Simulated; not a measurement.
Polymorphs of Ga₅As₂N₃

All numbers below come from an electronic-structure code, DFT PBE, scalar-relativistic, plane waves, PAW. All cells share a 420 eV cutoff and Γ-centred k meshes spaced at most about 0.3 Å⁻¹ (about 0.25 or finer for metals, 2π included). No spin polarisation.

Energies over the elements count from the elements' standard structures at the same level (N₂ as a molecule), with no fitted energy shifts.

These are static total energies at zero pressure. The comparison covers the computed candidates alone. No dispersion correction is applied, so the spacing and binding between layers, chains or molecules are poorly described (I4/mmm), and this can change margins and order among such cells. The zero gap of I-4m2 at 15.8 Å³/atom, I-4m2 at 15.9 Å³/atom may come from the functional, which often closes small gaps. The reference form of As is held partly by dispersion forces, which this level lacks.

Invented guesses were relaxed alike, and ends that match in structure were merged. ΔE counts from the first row. Coordination counts As or N atoms around Ga (for each partner element, those within 1.25 times its shortest distance or 1.15 times the sum of covalent radii, where it is the nearest in units of that sum or under 1.3; a plus sign parts groups by distance over the sum of covalent radii; a slash parts the counts of unlike sites). The ends were matched against large subsets of the Crystallography Open Database and the Materials Project, so a missing match doesn't prove that a structure is unreported.

```json
{"#": "1", "reached from": "As and N ordered on zinc blende sites", "type and space group": "I-4m2 (No. 119)", "atoms": "10", "Å³/atom": "15.8", "coordination": "Ga 4", "ΔE (meV/atom)": "0", "gap on mesh (eV)": "0.00", "in databases": "no match"}
{"#": "2", "reached from": "As and N ordered on zinc blende sites", "type and space group": "I-4m2 (No. 119)", "atoms": "10", "Å³/atom": "15.9", "coordination": "Ga 4", "ΔE (meV/atom)": "35", "gap on mesh (eV)": "0.00", "in databases": "no match"}
{"#": "3", "reached from": "As and N ordered on rock salt sites", "type and space group": "I4/mmm (No. 139)", "atoms": "10", "Å³/atom": "14.8", "coordination": "Ga 5/1+5/2+4", "ΔE (meV/atom)": "342", "gap on mesh (eV)": "0.00", "in databases": "no match"}
```

The lowest: Space group I-4m2 (No. 119), tetragonal, a = 3.578 Å, c = 24.686 Å. Around Ga on a site of symmetry 2mm lie 2 N at 2.07 Å and 2 As at 2.39 Å; Ga on a second site of symmetry 2mm is surrounded by 4 N at 2.04 Å; Ga on a site of symmetry -4m2 is surrounded by 4 As at 2.38 Å; As has 4 Ga at 2.38–2.39 Å; N on a site of symmetry 2mm is surrounded by 4 Ga at 2.04–2.07 Å; 1 more site not described. Its energy over the elements is −0.15 eV/atom. A negative formation energy is needed for stability but isn't enough: competing phases decide. An observed structure of this formula, if there is one, may be missing.

```yaml
crystal:
  lattice:
    - [-1.78902, 1.78902, 12.34278]
    - [1.78902, -1.78902, 12.34278]
    - [1.78902, 1.78902, -12.34278]
  atoms:
    - { symbol: Ga, position: [0.62783, 0.62783, 0.00000] }
    - { symbol: Ga, position: [0.21004, 0.21004, 0.00000] }
    - { symbol: Ga, position: [0.78996, 0.78996, 0.00000] }
    - { symbol: Ga, position: [0.37217, 0.37217, 0.00000] }
    - { symbol: Ga, position: [0.00000, 0.00000, 0.00000] }
    - { symbol: As, position: [0.93653, 0.43653, 0.50000] }
    - { symbol: As, position: [0.56347, 0.06347, 0.50000] }
    - { symbol: N, position: [0.16992, 0.66992, 0.50000] }
    - { symbol: N, position: [0.75000, 0.25000, 0.50000] }
    - { symbol: N, position: [0.33008, 0.83008, 0.50000] }
```

The second: Space group I-4m2 (No. 119), tetragonal, a = 3.562 Å, c = 25.029 Å. Around Ga on a site of symmetry 2mm lie 2 N at 2.07 Å and 2 As at 2.38 Å; around Ga on a site of symmetry -4m2 lie 4 N at 2.04 Å; As has 4 Ga at 2.38–2.39 Å; around N on a site of symmetry 2mm lie 4 Ga at 2.04–2.07 Å; 2 more sites not described. Counting As or N atoms around Ga, the first and the second both have Ga 4. Shaken at random and relaxed again, row 1 came back. Cells without such a test can be saddle points.

```xyz
10
Lattice="-1.7808 1.7808 12.5143 1.7808 -1.7808 12.5143 1.7808 1.7808 -12.5143" Properties=species:S:1:pos:R:3 pbc="T T T"
Ga    0.0000    0.0000   22.9910
Ga    0.0000    0.0000   12.5143
Ga    0.0000    0.0000    2.0375
Ga    0.0000    0.0000   17.7256
Ga    0.0000    0.0000    7.3029
As    1.7808    0.0000    3.6241
As    1.7808    0.0000    8.8902
N     0.0000    1.7808    0.9914
N     0.0000    1.7808    6.2571
N     0.0000    1.7808   11.5228
```

Some structure types and database cells were kept out of the candidates from the start, so a known form may be missing.
